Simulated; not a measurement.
## Notes on SbPI

```yaml
crystal:
  lattice:
    - [7.10939, 0.00000, 0.00000]
    - [0.38423, 5.60214, 3.69222]
    - [-1.10647, -0.95392, 3.69222]
  atoms:
    - { symbol: Sb, position: [0.75337, 0.51507, 0.61913] }
    - { symbol: Sb, position: [0.24663, 0.48493, 0.38087] }
    - { symbol: P, position: [0.09445, 0.25352, 0.92048] }
    - { symbol: P, position: [0.90555, 0.74648, 0.07952] }
    - { symbol: I, position: [0.63647, 0.20036, 0.21804] }
    - { symbol: I, position: [0.36353, 0.79964, 0.78196] }
```

The numbers come from plane-wave PAW DFT: PBE, no spin polarisation, 420 eV, 3×3×5 (shifted by 0, 0, 0.5 steps) k points, fermi-dirac occupations (width 0.0553 eV). Nothing was relaxed.

**Formation energy.** 0.26 eV an atom against the elements' usual phases (free molecules for gases, crystals otherwise, with no correction for O₂ or N₂), so at this geometry it isn't bound against them. Relaxing would lower it.
**Forces.** The largest is on Sb1 (and as large on other atoms): 2.02 eV/Å, components (1.75, 0.72, 0.71). It makes 64° with the line to a nearest neighbour, P3 at 2.66 Å.
**At the Fermi level.** It is a metal, with about 5.1 states/eV a cell as the mean within 0.25 eV of the Fermi level, mostly P p (45 %), I p (32 %) and Sb p (13 %).
**Charges.** Bader charges in e: Sb +0.72, P -0.41, I -0.30. In the mean Sb gives up most and P takes most.

Origin: a known structure type with other elements, at an estimated volume, so it need not be a known compound. Caveats: many states at the Fermi level without spin polarisation, so a magnetic state may lie lower; the k mesh is coarse if the cell is a metal; atoms or cell far from equilibrium.

Cost: the run behind this (6 atoms in its input) needed 59 s of wall time on one thread (processor not recorded). The program was a development build.
